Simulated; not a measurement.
Computed with DFT PBE, scalar-relativistic, plane waves, PAW. Settings of the last relaxation (8-atom cell): 420 eV, 14×6×8 k points, Gaussian smearing of 0.10 eV, collinear spin.

The zero of energy is the elements' standard structures at the same level; no fitted shifts are applied.

Question: Propose a candidate for an orthorhombic metal made of Co, Ni and Si, with a formation energy near −0.44 eV/atom, a density near 6.36 g/cm³ and a net moment near 0.2 μB per atom, in a cell of 8 atoms.

Answer: Co3Si4Ni, space group Pmm2 (No. 25). Around Co on a site of symmetry mm2 lie 6 Si at 2.34–2.40 Å and 6 Co at 2.71–2.83 Å; Co on a site of symmetry m has 6 Si at 2.35–2.42 Å, 2 Ni at 2.69 Å and 4 Co at 2.71–2.83 Å; around Si on a site of symmetry mm2 lie 4 Co at 2.35 Å, 2 Ni at 2.37–2.40 Å and 6 Si at 2.68–2.83 Å; Ni is surrounded by 6 Si at 2.37–2.40 Å, 4 Co at 2.69 Å and 2 Ni at 2.83 Å; 2 more sites not described.

```cif
data_structure
_symmetry_space_group_name_H-M 'Pmm2'
_symmetry_Int_Tables_number 25
_cell_length_a 2.8265
_cell_length_b 6.7398
_cell_length_c 4.7699
_cell_angle_alpha 90.000
_cell_angle_beta 90.000
_cell_angle_gamma 90.000
_cell_volume 90.86
loop_
_atom_site_label
_atom_site_type_symbol
_atom_site_symmetry_multiplicity
_atom_site_Wyckoff_symbol
_atom_site_fract_x
_atom_site_fract_y
_atom_site_fract_z
_atom_site_occupancy
Co1 Co 1 c 0.50000 0.00000 0.33524 1
Co2 Co 2 g 0.00000 0.25137 0.66481 1
Si1 Si 1 d 0.50000 0.50000 0.84131 1
Si2 Si 1 c 0.50000 0.00000 0.83910 1
Si3 Si 2 g 0.00000 0.24686 0.15838 1
Ni1 Ni 1 d 0.50000 0.50000 0.33798 1
```

| Quantity | Value |
| --- | --- |
| Volume per atom | 11.36 Å³ |
| Density | 6.36 g/cm³ |
| Energy over the elements | −0.44 eV/atom |
| Gap on the 14×6×8 mesh of the 8-atom cell | 0 eV (a metal) |
| Net moment per atom | 0.16 μB |
| Moment by site | Co 0.5, 0.4 (×2) μB |

The cell was found from a structure generator's guess, not taken from experiment. The answer needn't be unique; the calculation gave this one.

The magnetic state reached may not be the lowest. A later test with randomly moved atoms came back to the same energy, though modes that don't fit the test's cell weren't probed. Site moments count only spheres around the atoms; the net moment includes the space between them.

Wall time of the runs with 8 atoms in the input, where recorded: PBE single point, 44 s; PBE cell relaxation (2 runs), 3.6 to 8.2 min each. They ran on 4 threads of AMD EPYC (Zen 3). Launch command: `dft run input.yaml --threads 4 --pin off --max-ram 8192MiB --backend cpu --events-out ev --progress --plain --runs-dir out`. This isn't a like-for-like benchmark. The hosts were shared with other jobs. The program was a development build.
